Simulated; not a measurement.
# LaN (zincblende type): a single-point run

Aim: a sound single-point run of LaN (zincblende type). The structure is shown as the input types it.

Method: DFT, PBEsol, PAW with the program's default frozen-core files, scalar-relativistic.

1 further run of the same task is left out (it didn't finish).

### 1 The starting structure

It takes space group F-43m (No. 216, cubic). The conventional cell has a = 3.122 Å, b = 3.122 Å, c = 3.122 Å, α = 90.00°, β = 90.00°, γ = 90.00°. Around La (site symmetry -43m) lie 4 N at 1.35 Å. N (site symmetry -43m) is surrounded by 4 La at 1.35 Å.

Structure file:

```cif
data_structure
_symmetry_space_group_name_H-M 'F-43m'
_symmetry_Int_Tables_number 216
_cell_length_a 3.1222
_cell_length_b 3.1222
_cell_length_c 3.1222
_cell_angle_alpha 90.000
_cell_angle_beta 90.000
_cell_angle_gamma 90.000
_cell_volume 30.44
loop_
_atom_site_label
_atom_site_type_symbol
_atom_site_symmetry_multiplicity
_atom_site_Wyckoff_symbol
_atom_site_fract_x
_atom_site_fract_y
_atom_site_fract_z
_atom_site_occupancy
La1 La 4 a 0.00000 0.00000 0.00000 1
N1 N 4 d 0.25000 0.25000 0.75000 1
```

### 2 The calculation

File input.yaml:

```yaml
crystal:
  lattice:
    - [0.0, 1.56112378, 1.56112378]
    - [1.56112378, 0.0, 1.56112378]
    - [1.56112378, 1.56112378, 0.0]
  atoms:
    - { symbol: La, position: [0.0, 0.0, 0.0] }
    - { symbol: "N", position: [0.25, 0.25, 0.25] }
kpoints:
  mp_grid: { grid: [13, 13, 13] }
scf:
  occupations: { method: fermi_dirac, width: 0.08 }
  max_iter: 60
hamiltonian:
  xc: pbesol
  pseudopotentials: { kind: paw }
output:
  forces: true
  stress: true
  eigenvalues: true
  populations: true
```

Started as:

```
dft run input.yaml --threads 1 --pin off --max-ram 2048MiB --backend cpu --events-out ev --progress --plain --runs-dir out
```

What happens when this is run?

The run converged and reported no error. It gives a pressure of 3822 GPa, which is large; a structure far from rest gives such values too, whatever the setting.

All distances are much too short, so cores begin to overlap. The shortest distance in the input is 1.35 Å, between atoms 1 (La) and 2 (N).

Remedy: use the intended lattice or bond lengths.

Of two timed runs behind this (inputs of 2 atoms), the shorter took 3.7 s of wall time and the longer 4.5 s, on one thread of Arm Neoverse V2. The hosts were shared, and the program was a development build.
